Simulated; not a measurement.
**AlIn2N3 and its competing phases**

Method: DFT PBE, scalar-relativistic, plane waves, PAW. Settings: cutoff 420 eV, Γ-centred meshes spaced at most about 0.3 Å⁻¹ (2π included), Gaussian smearing. No spin polarisation.

Formation energies are uncorrected and refer to the elements' standard structures at the same level (N₂ as a molecule).

Temperature and zero-point effects are left out.

The competitors are the elements and 5 reference phases of this chemical system (from databases or known types: Al2InN3, AlIn2N3, AlInN2, AlN, InN), relaxed at the same level; other known phases may be missing.

The candidate was reached from: Al and In ordered on zinc blende sites.

```cif
data_structure
_symmetry_space_group_name_H-M 'P 1'
_symmetry_Int_Tables_number 1
_cell_length_a 3.4110
_cell_length_b 3.4110
_cell_length_c 8.4502
_cell_angle_alpha 90.000
_cell_angle_beta 90.000
_cell_angle_gamma 120.000
_cell_volume 85.15
loop_
_atom_site_label
_atom_site_type_symbol
_atom_site_fract_x
_atom_site_fract_y
_atom_site_fract_z
_atom_site_occupancy
Al1 Al 0.00000 0.00000 0.32989 1
In1 In 0.33333 0.66667 0.00975 1
In2 In 0.66667 0.33333 0.65475 1
N1 N 0.33333 0.66667 0.75402 1
N2 N 0.66667 0.33333 0.39355 1
N3 N 0.00000 0.00000 0.10805 1
```

Problem. Is it stable, and against what?

Solution. Not stable. Its formation energy is -0.259 eV/atom. The lowest competing mixture at this composition is this:

```json
{"phase": "In", "space group": "-", "source": "element", "share of atoms": "0.3333", "ΔE_f (eV/atom)": "-0.0017"}
{"phase": "N₂ gas", "space group": "-", "source": "element", "share of atoms": "0.3333", "ΔE_f (eV/atom)": "0.000"}
{"phase": "AlN", "space group": "P6_3mc (No. 186)", "source": "COD", "share of atoms": "0.3333", "ΔE_f (eV/atom)": "-1.368"}
```

The lowest database cell of In (-0.0017) lies slightly below the reference, hence the non-zero entry.

The mixture lies at -0.457 eV/atom, and the candidate lies 198 meV/atom above it. The candidate matches no cell in the subsets of the Crystallography Open Database and the Materials Project at hand. At finite temperature the entropy of the gas favours decomposition further.
